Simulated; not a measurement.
**Two states of ScBr**

```
Sc Br
1.0
    -0.00343    3.25332    3.25735
     3.22558    0.01085    3.24307
     3.22760    3.24106    0.00884
Sc Br
1 1
Direct
  0.99367 0.00621 0.94323
  0.50573 0.49268 0.46826
```

Level: r2SCAN; 500 eV; 5×5×5 (shifted by 0, 0.5, 0.5 steps) mesh; fermi-dirac occupations (width 0.1 eV); the program, fixed geometry.

State A: Sc1 up (collinear spin). State B: no moments (no spin polarisation).

Problem. Which state is lower, and how do they differ?

Solution. State A is lower by 145.8 meV an atom at zero smearing; in free energy at this smearing B lies +131.6 meV an atom from A.

| state | free energy (meV/atom) | largest moment in a small sphere (μB) | net moment (μB/cell) | gap on mesh (eV) | pressure (GPa) | largest force (eV/Å) |
| --- | --- | --- | --- | --- | --- | --- |
| A | 0.0 | 1.22 | 1.88 | metal | -5.0 | 0.03 |
| B | 131.6 | 0.00 | 0.00 | metal | -7.9 | 0.08 |

Origin: a known structure type with other elements, at an estimated volume, so it need not be a known compound. Caveats: the k mesh is coarse if the cell is a metal.

Run times: of two timed runs behind this (inputs of 2 atoms), the shorter took 61 s of wall time and the longer 88 s, on one thread (processor not recorded). The program was a development build.
